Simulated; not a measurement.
**Which arrangement of a defect in zincblende ZnS is lowest?**

Calculated with an electronic-structure code (density functional theory, PAW, plane waves); no spin–orbit coupling unless a column names it. Supercell Zn30NbS32, charge 0, a = 10.713 Å, b = 10.713 Å, c = 10.713 Å, α = 90.00°, β = 90.00°, γ = 90.00°, the single k point (¼, ¼, ¼) without its symmetry partners. All starts hold the same atoms, so total energies compare directly. Each was relaxed with PBEsol in a fixed cell; other functionals are single points on PBEsol atoms.

Starts (places in fractions of the cell):
- start 1: Nb started on a Zn site and a Zn vacancy, 3.79 Å apart on the ideal sites at (0.500, 0.500, 0.500; 0.250, 0.250, 0.500)
- start 2: Nb started on a Zn site and a Zn vacancy, 5.36 Å apart on the ideal sites at (0.500, 0.500, 0.500; 0.000, 0.500, 0.500)
- start 3: Nb started on a Zn site and a Zn vacancy, 9.28 Å apart on the ideal sites at (0.500, 0.500, 0.500; 0.000, 0.000, 0.000)
- start 4: Nb started on a Zn site and a Zn vacancy, 6.56 Å apart on the ideal sites at (0.500, 0.500, 0.500; 0.250, 0.250, 0.000)

Problem. Which start is likely to end lowest, and by about how much?

Solution. PBEsol: start 1, by 0.41 eV over the next; r²SCAN: start 1, by 0.45 eV over the next.

| start | PBEsol energy above the lowest (eV) | r²SCAN energy above the lowest (eV) | moment (μB; PBEsol, r²SCAN) | nearest atoms at the end (Å) |
| --- | --- | --- | --- | --- |
| start 1 | 0.00 | 0.00 | 1.0; 1.0 | S 2.27, S 2.36, S 2.36, S 2.38 |
| start 2 | 0.41 | 0.45 | 1.0; 1.0 | S 2.34, S 2.34, S 2.34, S 2.34 |
| start 3 | 0.76 | 0.81 | 1.0; 1.0 | S 2.34, S 2.34, S 2.34, S 2.34 |
| start 4 | 0.57 | 0.62 | 1.0; 1.0 | S 2.33, S 2.34, S 2.34, S 2.34 |

The functionals agree on the lowest. By r²SCAN the Boltzmann weight of the second against the lowest is about 0.006 at 1000 K, before site counts and vibrations. In start 2 the two lie half a cell apart, so each meets a partner on both sides. By r²SCAN, against the pair started farthest apart (start 3), the nearest (start 1) lies 0.81 eV lower; the far pair isn't yet free of its partner and images.

Nearest atoms count from the first placed atom, else from the first vacant site. Each end is a point of small forces, not tested as a minimum, and a lower structure may exist that no start reached.

Wall times with 63 atoms in the input: r2SCAN single point (4 runs), 8.2 to 18 s each; PBEsol relaxation (4 runs), 9.8 to 13 s each. They ran on one NVIDIA GB200 GPU, with 8 threads of Arm Neoverse V2. Launch command: `dft run in.yaml --threads 8 --pin off --max-ram 118750MiB --runs-dir r --events-out ev --progress --plain --backend cuda --devices 0, --max-vram 170GiB`. The times give a sense of scale, and aren't a controlled comparison. The hosts were shared with other jobs. The program was a development build.
